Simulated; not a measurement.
Level of theory: DFT PBE, scalar-relativistic, plane waves, PAW. Settings: cutoff 420 eV, Γ-centred meshes spaced at most about 0.3 Å⁻¹, and about 0.25 Å⁻¹ or finer for metals (2π included), Gaussian smearing. No spin polarisation.

Each guess is relaxed in cell and atoms at zero pressure, on a coarse mesh first where it starts far from rest and then on a converged one. The steps can't lower the symmetry of the start, but it can rise. Energies are static (0 K, no zero-point motion).

Two unrelaxed guesses for Ca3H:

Guess 1.

```
CELL_PARAMETERS angstrom
0.00000 3.43041 3.43041
3.43041 0.00000 3.43041
3.43041 3.43041 0.00000
ATOMIC_POSITIONS crystal
Ca 0.25000 0.25000 0.25000
Ca 0.75000 0.75000 0.75000
Ca 0.50000 0.50000 0.50000
H 0.00000 0.00000 0.00000
```

Guess 2.

```
CELL_PARAMETERS angstrom
0.00000 3.69563 3.69563
3.69563 0.00000 3.69563
3.69563 3.69563 0.00000
ATOMIC_POSITIONS crystal
Ca 0.50000 0.50000 0.50000
Ca 0.25000 0.25000 0.25000
Ca 0.75000 0.75000 0.75000
H 0.00000 0.00000 0.00000
```

Question: Do they relax into the same structure? If not, which is lower?

Answer: Yes. Both fall into one structure. Guess 1: Fm-3m at 20.2 Å³/atom → Fm-3m (BiF3 (D0_3) type) at 35.7 Å³/atom; Guess 2: Fm-3m at 25.2 Å³/atom → Fm-3m (BiF3 (D0_3) type) at 35.7 Å³/atom. Conventional cell: a = 8.293 Å. Ca on a site of symmetry -43m is surrounded by 4 Ca at 3.59 Å, 4 H at 3.59 Å and 6 Ca at 4.15 Å; around Ca on a site of symmetry m-3m lie 8 Ca at 3.59 Å and 6 H at 4.15 Å; H is surrounded by 8 Ca at 3.59 Å and 6 Ca at 4.15 Å (long contacts).

```xyz
4
Lattice="0.0000 4.1467 4.1467 4.1467 0.0000 4.1467 4.1467 4.1467 0.0000" Properties=species:S:1:pos:R:3 pbc="T T T"
Ca    2.0734    2.0734    2.0734
Ca    6.2201    6.2201    6.2201
Ca    4.1467    4.1467    4.1467
H     0.0000    0.0000    0.0000
```

Ends held by symmetry can be saddle points. This end isn't the lowest form computed: that has space group P6_3/mmc (No. 194) and lies 0.47 eV/atom below it. Even the lowest of the cells shown lies +0.56 eV/atom against the elements. Some structure types and database cells were kept out of the candidates from the start, so a known form may be missing.
